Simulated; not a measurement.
Molecular dynamics on a 1×1×1 supercell (4 atoms) of CuRhO₂ (3R delafossite), relaxed with r2SCAN. Forces come from r2SCAN in a plane-wave code: a Nosé-Hoover thermostat at fixed volume, 2200 K, steps of 1 fs. Classical nuclei, no spin polarisation; a few dozen steps show the first response, not equilibrium. The structure comes from a prototype and may be hypothetical.

```yaml
crystal:
  lattice:
    - [1.5427501086, 0.8907071905, 5.6743005743]
    - [-1.5427501086, 0.8907071905, 5.6743005743]
    - [0.0, -1.781414381, 5.6743005743]
  atoms:
    - { symbol: Cu, position: [0.0, 0.0, 0.0] }
    - { symbol: Rh, position: [0.5, 0.5, 0.5] }
    - { symbol: O, position: [0.1072388962, 0.1072388962, 0.1072388962] }
    - { symbol: O, position: [0.8927611038, 0.8927611038, 0.8927611038] }
kpoints:
  mp_grid: { grid: [6, 6, 6] }
hamiltonian:
  xc: r2scan
scf:
  occupations: { method: fermi_dirac, width: 0.19 }
md:
  ensemble: nvt_nose_hoover
  temperature: 2200
  timestep: 1.0
  n_steps: 20
  initial_velocities: maxwell_boltzmann
  seed: 5222
```

Run as `dft run input.yaml --threads 4 --pin off --max-ram 3686MiB --backend cpu --events-out ev --progress --plain --runs-dir out`. It took 3.6 min on 4 threads of Arm Neoverse N1, on a shared host; peak host memory 0.62 GiB.

| step | t (fs) | T (K) | free energy F from step 0 (meV/atom) | kinetic energy (meV/atom) | largest force (eV/Å) |
| --- | --- | --- | --- | --- | --- |
| 0 | 0 | 2200 | 0.0 | 213.3 | 0.01 |
| 1 | 1 | 2176 | 2.3 | 211.0 | 0.48 |
| 2 | 2 | 2104 | 9.3 | 204.0 | 0.99 |
| 3 | 3 | 1986 | 20.8 | 192.5 | 1.51 |
| 4 | 4 | 1824 | 36.5 | 176.9 | 2.05 |
| 5 | 5 | 1628 | 55.6 | 157.8 | 2.58 |
| 6 | 6 | 1405 | 77.3 | 136.2 | 3.11 |
| 7 | 7 | 1170 | 100.1 | 113.5 | 3.61 |
| 8 | 8 | 937 | 122.9 | 90.9 | 4.06 |
| 9 | 9 | 721 | 143.9 | 69.9 | 4.46 |
| 10 | 10 | 537 | 161.9 | 52.0 | 4.77 |
| 11 | 11 | 396 | 175.6 | 38.4 | 4.99 |
| 12 | 12 | 309 | 184.2 | 29.9 | 5.11 |
| 13 | 13 | 278 | 187.1 | 27.0 | 5.12 |
| 14 | 14 | 305 | 184.5 | 29.6 | 5.01 |
| 15 | 15 | 383 | 176.9 | 37.2 | 4.80 |
| 16 | 16 | 503 | 165.3 | 48.8 | 4.50 |
| 17 | 17 | 653 | 150.8 | 63.3 | 4.13 |
| 18 | 18 | 818 | 134.8 | 79.3 | 3.77 |
| 19 | 19 | 986 | 118.6 | 95.6 | 3.40 |
| 20 | 20 | 1145 | 103.5 | 111.0 | 3.07 |

The temperature starts at 2200 K, is lowest at step 13 (278 K, 13 fs) and ends at 1145 K. The thermostat hasn't had time to restore it. The atoms start on their lattice sites with kinetic energy alone, so much of it first passes into potential energy. 

Positions (Å) and forces (eV/Å) at step 20:
```
Cu   0.055  -0.043  -0.001    -0.557   0.030   0.030
Rh  -0.006   0.031   8.514    -2.479  -0.985   0.543
O   -0.157  -0.115   1.767     2.532   1.633   0.582
O   -0.024   0.090  15.248     0.505  -0.677  -1.155
```
